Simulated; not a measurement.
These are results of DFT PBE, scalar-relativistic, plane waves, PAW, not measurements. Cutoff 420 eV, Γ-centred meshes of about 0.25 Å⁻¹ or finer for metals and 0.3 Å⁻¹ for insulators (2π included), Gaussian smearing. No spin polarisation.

Relaxed forms of Mg₂ZnS₃:

Cell 1.

Space group Cmc2_1 (No. 36). a = 11.955 Å, b = 6.901 Å, c = 6.434 Å, α = 90.00°, β = 90.00°, γ = 90.00°
```csv
atom,site,symmetry,x,y,z
Mg,8b,1,0.8349,0.6687,0.5037
Zn,4a,m..,0.0000,0.1634,0.5048
S,4a,m..,0.0000,0.8441,0.3730
S,8b,1,0.8384,0.3285,0.3873
```

Cell 2.

Space group Immm (No. 71). a = 3.672 Å, b = 5.196 Å, c = 10.999 Å, α = 90.00°, β = 90.00°, γ = 90.00°
| atom | site | symmetry | x | y | z |
| --- | --- | --- | --- | --- | --- |
| Mg | 4i | mm2 | 0.0000 | 0.0000 | 0.6658 |
| Zn | 2a | mmm | 0.0000 | 0.0000 | 0.0000 |
| S | 4j | mm2 | 0.5000 | 0.0000 | 0.8372 |
| S | 2d | mmm | 0.0000 | 0.5000 | 0.0000 |

Cell 3.

Space group R3m:H (No. 160). a = 3.777 Å, b = 3.777 Å, c = 27.922 Å, α = 90.00°, β = 90.00°, γ = 120.00°
| atom | site | symmetry | x | y | z |
| --- | --- | --- | --- | --- | --- |
| Mg | 3a | 3m | 0.3333 | 0.6667 | 0.0623 |
| Mg | 3a | 3m | 0.0000 | 0.0000 | 0.1712 |
| Zn | 3a | 3m | 0.3333 | 0.6667 | 0.2922 |
| S | 3a | 3m | 0.6667 | 0.3333 | 0.3313 |
| S | 3a | 3m | 0.3333 | 0.6667 | 0.2123 |
| S | 3a | 3m | 0.6667 | 0.3333 | 0.1075 |

Their energies and Kohn–Sham gaps, in order of energy:

```json
{"row": "a", "ΔE (meV/atom)": "0", "gap on mesh (eV)": "2.97"}
{"row": "b", "ΔE (meV/atom)": "72", "gap on mesh (eV)": "2.06"}
{"row": "c", "ΔE (meV/atom)": "105", "gap on mesh (eV)": "1.41"}
```

Question: Which row belongs to which cell?

Answer: Row a is cell 1, row b is cell 3, row c is cell 2. Counting S atoms around Mg and Zn (those within 1.25 times the shortest such distance or 1.15 times the sum of covalent radii, 1.27 where that leaves under three; a plus sign parts nearer from farther groups): cell 1 (Cmc2_1, 22.1 Å³/atom) has Mg 4, Zn 4; cell 2 (Immm, 17.5 Å³/atom) has Mg 6, Zn 6; cell 3 (R3m, 19.2 Å³/atom) has Mg 3+3, Zn 1+3.

Gaps are read on each cell's k mesh and can be smaller between its points; Kohn–Sham gaps at this level usually fall short of measured ones. With atoms moved at random, cell 3 ended within 5 meV/atom of its own energy, in a cell of lower symmetry. With atoms moved at random, cell 1 came back. Cell 2 had no clear such test and can be a saddle point.

Wall times, where recorded: PBE cell relaxation (3 runs, 6 to 12 atoms), 66 s to 3.4 min each on one thread; PBE phonon run, 7.1 min on 3 threads. They ran on Intel Xeon Platinum 8375C (Ice Lake). Launch command of the longest: `dft run input.yaml --threads 3 --pin off --max-ram 7680MiB --backend cpu --events-out ev --progress --plain --runs-dir out`. The times give a sense of scale, and aren't a controlled comparison. The hosts were shared with other jobs. The program was a development build.
